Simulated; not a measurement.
# Ge: one candidate of a structure search, part 2 of 2

Aim: relax a trial structure of Ge and see where it ends.

DFT PBE, scalar-relativistic, plane waves, PAW. The steps go on from the part before.

**4. Full relaxation**

The end of the coarse run is made exact in the group found at a tolerance of 0.06 Å and reduced to its primitive cell.

Input file input.yaml:

```yaml
crystal:
  lattice:
    - [3.7596425357, 0.0, 0.0]
    - [0.0, 3.7596425357, 0.0]
    - [0.0, 0.0, 6.8644464267]
  atoms:
    - { symbol: Ge, position: [0.0, 0.5, 0.0] }
    - { symbol: Ge, position: [0.5, 0.0, 0.5] }
    - { symbol: Ge, position: [0.0, 0.0, 0.25] }
    - { symbol: Ge, position: [0.0, 0.0, 0.75] }
basis:
  ecutwfc: 420
kpoints:
  mp_grid: { grid: [12, 12, 8] }
hamiltonian:
  xc: pbe
scf:
  occupations: { method: gaussian, width: 0.1 }
output:
  forces: true
  stress: true
  eigenvalues: true
  write_density: true
  write_potential: true
  elf: true
  volumetric_format: npy
relax:
  adjacent_minimum: "off"
  f_tol: 0.01
  max_steps: 80
  cell: { stress_tol: 0.05 }
```

The run is started by

```
$ dft run input.yaml --threads 1 --pin off --max-ram 2560MiB --backend cpu --events-out ev --progress --plain --runs-dir out
```

Standard output (excerpt; [...] marks lines left out):

```text
Warning: RAYON_NUM_THREADS=1 ignored (pool sized by the plan → 1); use --threads N
[...]
Pseudopotentials: kind: paw
Pseudopotential: Ge, paw, valence charge 14, recommended cutoff 420 eV (normal), Ge.paw
Functional definition: PBE
[...]
Crystal: 4 atoms, lattice volume = 97.028 Å³
Basis set: ecut = 420 eV, 1863 PW (Γ), exchange–correlation on 54×54×96 points (8 copies of the dense FFT grid, shifted against one another)
Bands: 34, of which v1, the nominal top of the filled ones, is band 28 counted from 1 (27 counted from 0)
Symmetry: 16 space group operations
Space group: P42/mmc (ITA 131), of the structure as read, at distance tolerance 4.6e-5 Å
k-points: 140 of 1152
[...]
SCF iter   1: F=—  HF=-17178.112237 eV  |F-HF|=—  |Δ(HF+E_count)|=         —  Δρ=1.50e-3  dr2=1.06e-3  ethr=1.77e-3  ⟨swp⟩=5.8  Hψ=18183  notcnv=0
[...]
  atom   4  Ge    -0.00000000     0.00000000     0.00000000
[...]
--- Stress (GPa, compression-positive) ---
        0.001593       0.000000       0.000000
        0.000000       0.001593       0.000000
        0.000000       0.000000       0.010628
  P = ⅓ Tr σ = 0.0046 GPa (0.046 kbar)
--- Band table (eV; the first three rows and the last of 140) ---
[...]
--- Relaxed structure (3 steps of the walk, 3 accepted, 1 SCFs on fresh bases) ---
  F+E_penalty+E_count = -17178.11983379 eV   max|allowed force component| = 9.714e-17 eV/Å   (the final SCF, on the basis selected at the relaxed cell)
  cell:  # Å, volume = 97.4325 Å³
    - [3.7360596441703673, 3.9393766449283296e-35, 0.0]
    - [3.9393766449283296e-35, 3.7360596441703673, 0.0]
    - [0.0, 0.0, 6.98033670439722]
  atoms:
    - { symbol: Ge, position: [-2.1010832712198296e-36, 0.49999999999999994, 0.0] }
    - { symbol: Ge, position: [0.49999999999999994, -5.002579217190101e-38, 0.5] }
    - { symbol: Ge, position: [-1.39071702237884e-35, -5.00257921719007e-38, 0.25] }
    - { symbol: Ge, position: [-5.9030434762842835e-36, -5.00257921719007e-38, 0.7500000000000001] }
```

Wall time 96 s (1 thread of Arm Neoverse V2, shared host); peak memory 0.57 GiB.

Step by step:

| step | energy from step 1 (eV/cell) | largest force component (eV/Å) | pressure (GPa) | volume (Å³) |
| --- | --- | --- | --- | --- |
| 1 | 0.0000 | 0.0000 | 0.59 | 97.03 |
| 2 | -0.0081 | 0.0000 | 0.04 | 97.29 |
| 3 | -0.0081 | 0.0000 | 0.00 | 97.43 |
| 4 | -0.0082 | 0.0000 | 0.00 | 97.43 |

Step 1 is the start. Step 4 repeats the geometry before it on a plane-wave basis chosen anew for that cell, so its energy need not be comparable with the rows above.

|  | before | after | change |
| --- | --- | --- | --- |
| a (Å) | 3.760 | 3.736 | -0.6 % |
| b (Å) | 3.760 | 3.736 | -0.6 % |
| c (Å) | 6.864 | 6.980 | +1.7 % |
| volume (Å³/atom) | 24.26 | 24.36 | +0.4 % |
| shortest distance (Å) | 2.545 | 2.556 | +0.4 % |
| space group (0.01 Å) | P4_2/mmc | P4_2/mmc | same |

Forces and stress were held to the start's 16 operations: a distortion of lower symmetry was not tested.

Density in a lattice plane of the grid's cell (edges 3.74 and 6.98 Å, at 1.000 of the third edge), which holds Ge.

Ten even steps from '0' (0.00 e/Å³) to '9' (51.99 e/Å³):
```
000000000000
000000000000
000000000000
210000000001
930000000003
310000000001
000000000000
000000000000
000001210000
000003830000
000001210000
000000000000
000000000000
310000000001
930000000003
210000000001
000000000000
000000000000
000000000000
000000000000
```
Columns run along the first of these edges and rows up along the second, over one cell in 12 and 20 even steps from the bottom left corner. Atoms in the plane (fractional): Ge at (0.50, 0.50), Ge at (1.00, 0.25), Ge at (1.00, 0.75).

ELF in the same plane.

Values, 12 rows by 6 columns:
```
0.35 0.34 0.14 0.04 0.14 0.34
0.23 0.39 0.34 0.07 0.34 0.39
0.26 0.26 0.45 0.20 0.45 0.26
0.21 0.45 0.62 0.45 0.62 0.45
0.36 0.56 0.44 0.22 0.44 0.56
0.15 0.43 0.26 0.03 0.26 0.43
0.36 0.56 0.44 0.22 0.44 0.56
0.21 0.45 0.62 0.45 0.62 0.45
0.26 0.26 0.45 0.20 0.45 0.26
0.23 0.39 0.34 0.07 0.34 0.39
0.35 0.34 0.14 0.04 0.14 0.34
0.16 0.12 0.06 0.03 0.06 0.12
```
Columns run along the first of these edges and rows up along the second, over one cell in 6 and 12 even steps from the bottom left corner. Atoms in the plane (fractional): Ge at (0.50, 0.50), Ge at (1.00, 0.25), Ge at (1.00, 0.75).

Both are smooth fields of the valence electrons: close to the nuclei they are not physical.

Maxima of ELF outside the ion cores: 0.67 on the Ge–Ge line, 1.3 Å from Ge; 0.50 beside Ge, off the lines to its neighbours, 1.3 Å from Ge.

**5. The same system, input altered**

Input file input.yaml:

```yaml
crystal:
  lattice:
    - [1.97703683, 0.0, 0.0]
    - [0.0, 1.97703683, 0.0]
    - [0.0, 0.0, 3.69383364]
  atoms:
    - { symbol: Ge, position: [0.0, 0.5, 0.0] }
    - { symbol: Ge, position: [0.5, 0.0, 0.5] }
    - { symbol: Ge, position: [0.0, 0.0, 0.25] }
    - { symbol: Ge, position: [0.0, 0.0, 0.75] }
basis:
  ecutwfc: 420
kpoints:
  mp_grid: { grid: [12, 12, 8] }
hamiltonian:
  xc: pbe
scf:
  occupations: { method: gaussian, width: 0.1 }
  max_iter: 75
output:
  forces: true
  eigenvalues: true
  stress: true
```

The run is started by

```
$ dft run input.yaml --threads 1 --pin off --max-ram 2560MiB --backend cpu --events-out ev --progress --plain --runs-dir out
```

Standard output (excerpt; [...] marks lines left out):

```text
Warning: RAYON_NUM_THREADS=1 ignored (pool sized by the plan → 1); use --threads N
[...]
[... 3 set-up lines as earlier in the session ...]
[...]
Crystal: 4 atoms, lattice volume = 14.438 Å³
Basis set: ecut = 420 eV, 281 PW (Γ), exchange–correlation on 30×30×50 points (8 copies of the dense FFT grid, shifted against one another)
Bands: 34, of which v1, the nominal top of the filled ones, is band 28 counted from 1 (27 counted from 0)
[... 1 set-up line as earlier in the session ...]
Space group: P42/mmc (ITA 131), of the structure as read, at distance tolerance 2.4e-5 Å
k-points: 140 of 1152
[...]
SCF iter   1: F=—  HF=-16899.732432 eV  |F-HF|=—  |Δ(HF+E_count)|=         —  Δρ=4.48e-1  dr2=1.14e1  ethr=1.77e-3  ⟨swp⟩=14.7  Hψ=33802  notcnv=0  defer=27
[...]
SCF iter   8: F=-16893.725463 eV  HF=-16893.725463 eV  |F-HF|=8.37e-11  |Δ(HF+E_count)|=   5.02e-7  Δρ=6.79e-6  dr2=1.47e-9  ethr=1.79e-10  ⟨swp⟩=30.9  Hψ=45890  notcnv=0
[...]
SCF converged after 8 iterations
Free energy (F): -16893.725463 eV
[...]
E sigma→0 (E₀):  -16893.722898 eV
Entropy (-TS):   -0.005130 eV (-1.283 meV/atom)
Fermi energy:    70.929165 eV
[...]
--- Forces (eV/Å), atoms counted from 1 ---
  atom   1  Ge    -0.00000000     0.00000000     0.00000000
  atom   2  Ge     0.00000000    -0.00000000    -0.00000000
  atom   3  Ge     0.00000000     0.00000000     0.00000000
  atom   4  Ge    -0.00000000     0.00000000    -0.00000000
[...]
--- Stress (GPa, compression-positive) ---
     5019.809848       0.000000      -0.000000
        0.000000    5019.809848       0.000000
       -0.000000       0.000000    7210.126579
  P = ⅓ Tr σ = 5749.9154 GPa (57499.154 kbar)
--- Band table (eV; the first three rows and the last of 140) ---
[...]
```

It took 8.2 s on 1 thread of Arm Neoverse V2, shared host; peak memory 0.32 GiB.

**6. A look at that input**

This run ends as converged. It gives a pressure of 5750 GPa, far from the sound run.

A unit slip has squeezed all distances to about half. The shortest distance in the input is 1.35 Å, between atoms 1 (Ge) and 3 (Ge).

Fix: remove the wrong conversion.

| run | ending | energy change | pressure (GPa) | gap (eV) | force (eV/Å) | cycles | time |
| --- | --- | --- | --- | --- | --- | --- | --- |
| step 4 | converged | 0 | 0.0 | 0.00 | 0.00 | - | 96 s |
| altered | converged | +71.10 eV/atom | 5749.9 | 0.00 | 0.00 | 8 | 8.2 s |

Changing the structure moves the energy by +71.10 eV/atom, and the pressure goes from 0.0 to 5749.9 GPa.

**7. Results**

This closing draws on all 2 parts. Changes of volume or cell count from the first structure of part 1.

```
                              quantity                                                                      value
symmetry at the end (tolerance 0.05 Å)                                             space group P4_2/mmc (No. 131)
                     conventional cell  a = 3.736 Å, b = 3.736 Å, c = 6.980 Å, α = 90.00°, β = 90.00°, γ = 90.00°
                                volume                                                              24.36 Å³/atom
        energy over the standard state                                                              +0.45 eV/atom
                       gap on the mesh                                                               none (metal)
```

What this shows: The space group P4_2/mmc (No. 131) is kept, and the volume per atom grows by 21.3 % from the first guess. It lies above the element's standard state, so it is metastable at best. No finished test with a distortion of lower symmetry is shown, so the end may be a saddle point.
